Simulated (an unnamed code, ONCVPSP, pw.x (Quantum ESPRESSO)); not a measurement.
**pw.x on diamond Si: one setting changed**

Potential: optimised norm-conserving Vanderbilt (ONCV), ONCVPSP 4.0.1, PBE; core [Ne], reference 3s2 3p2; waves: 3s: rc 2.00 bohr, ncon 4, nbas 7, qcut 3.4 1/bohr, 2 projectors, debl 3.8 Ha; 3p: rc 2.15 bohr, ncon 4, nbas 8, qcut 3.9 1/bohr, 1 projector; d scattering state at 0.1 Ha: rc 2.00 bohr, ncon 3, nbas 7, qcut 4.1 1/bohr, local; local part: the d channel; core correction: Teter function, fcfact 3.25, rcfact 1.2.

The reference run (k-mesh 8³, cutoffs 65/260 Ry, Fermi–Dirac 0.01 Ry, mixing_beta 0.4, conv_thr 1e-9, no spin) gives 0.21 GPa at 20.463 Å³/atom, where all-electron LAPW gives -0.05 GPa. This run, with its own iteration cap, changes electron_maxstep to 2, a wrong or extreme entry chosen on purpose.

```
&control
  calculation='scf', prefix='x', pseudo_dir='./', outdir='./tmp', tstress=.true., disk_io='none'
/
&system
  ibrav=0, nat=2, ntyp=1, ecutwfc=65, ecutrho=260, nbnd=11,
  occupations='smearing', smearing='fd', degauss=0.01
/
&electrons
  conv_thr=1e-09, mixing_beta=0.4, electron_maxstep=2
/
ATOMIC_SPECIES
Si 1.0 Si.UPF
CELL_PARAMETERS angstrom
  0.00000000 2.73520428 2.73520428
  2.73520428 0.00000000 2.73520428
  2.73520428 2.73520428 0.00000000
ATOMIC_POSITIONS crystal
Si 0.0000 0.0000 0.0000
Si 0.2500 0.2500 0.2500
K_POINTS automatic
8 8 8 0 0 0
```

```bash
pw.x < Si.scf.in > Si.scf.out
```

Problem. How does the run end?

Solution. It does not reach self-consistency within its iteration cap.

```
Message from routine setup:
     using ibrav=0 with symmetry is DISCOURAGED, use correct ibrav instead
     lattice parameter (alat)  =       7.3098  a.u.
     unit-cell volume          =     276.1823 (a.u.)^3
     number of electrons       =         8.00
     number of Kohn-Sham states=           11
     kinetic-energy cutoff     =      65.0000  Ry
     charge density cutoff     =     260.0000  Ry
     scf convergence threshold =      1.0E-09
     Exchange-correlation= PBE
     number of k points=    29  Fermi-Dirac smearing, width (Ry)=  0.0100
     iteration #  1     ecut=    65.00 Ry     beta= 0.40
     total energy              =     -16.42427179 Ry
     estimated scf accuracy    <       0.05519224 Ry
     iteration #  2     ecut=    65.00 Ry     beta= 0.40
     total energy              =     -16.42152469 Ry
     estimated scf accuracy    <       0.01543696 Ry
     convergence NOT achieved after   2 iterations: stopping
     Message from routine punch:
     Nothing written, as per user request (disk_io='none')
```

The run took about 6.2 s on one core of a shared host (Intel(R) Xeon(R) Processor @ 2.60GHz, 24 threads, 31 GiB, load 12).

The version of Quantum ESPRESSO was 7.5.
